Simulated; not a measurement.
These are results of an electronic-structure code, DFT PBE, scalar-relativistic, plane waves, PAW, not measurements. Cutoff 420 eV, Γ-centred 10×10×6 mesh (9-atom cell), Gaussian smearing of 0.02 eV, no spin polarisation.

Energies over the elements count from the elements' standard structures at the same level, with no fitted energy shifts. The references include grey tin.

Question: Propose a candidate for a monoclinic narrow-gap semiconductor with formula Hf2SnSe6, with a gap near 0.4 eV, a formation energy near −0.98 eV/atom and a density near 5.8 g/cm³, in a cell of 9 atoms. Its symmetry should be C2/m (No. 12).

Answer: Hf2SnSe6, space group C2/m (No. 12). Hf has 6 Se at 2.64–2.77 Å; Sn has 6 Se at 2.71–2.83 Å; Se on its first site has 3 Hf at 2.64–2.72 Å; Se on its second site is surrounded by 2 Hf at 2.67 Å and 1 Sn at 2.83 Å; 1 more site not described.

```yaml
crystal:
  lattice:
    - [9.97681, -1.90063, 0.00000]
    - [9.97681, 1.90063, 0.00000]
    - [-0.11188, 0.00000, 7.15288]
  atoms:
    - { symbol: Hf, position: [0.16962, 0.16962, 0.97454] }
    - { symbol: Hf, position: [0.83038, 0.83038, 0.02546] }
    - { symbol: Sn, position: [0.50000, 0.50000, 0.00000] }
    - { symbol: Se, position: [0.71738, 0.71738, 0.21337] }
    - { symbol: Se, position: [0.38750, 0.38750, 0.23524] }
    - { symbol: Se, position: [0.06122, 0.06122, 0.21190] }
    - { symbol: Se, position: [0.61250, 0.61250, 0.76476] }
    - { symbol: Se, position: [0.28262, 0.28262, 0.78663] }
    - { symbol: Se, position: [0.93878, 0.93878, 0.78810] }
```

The volume per atom is 30.1 Å³. The density is 5.8 g/cm³ and the formation energy is −0.981 eV/atom. The gap on the 10×10×6 mesh of the 9-atom cell is 0.42 eV.

It was reached by relaxing an invented guess, and it needn't be the stable form of this composition. The answer needn't be unique; the calculation gave this one.

Weakly bound directions are ill-defined at this level, which has no dispersion term. Spin–orbit coupling, which can matter for Hf, is left out. Kohn–Sham gaps at this level usually fall short of measured ones. The reference form of Se is held partly by dispersion forces, which this level lacks. A structure relaxed within its symmetry needn't be a true minimum.

Wall time of the runs with 9 atoms in the input, where recorded: PBE single point, 18 s; PBE cell relaxation, 3.1 min. They ran on 4 threads of Arm Neoverse V2. Launch command: `dft run input.yaml --threads 4 --pin off --max-ram 8192MiB --backend cpu --events-out ev --progress --plain --runs-dir out`. The times give a sense of scale, and aren't a controlled comparison. The hosts were shared, so the times are rough. The program was a development build.
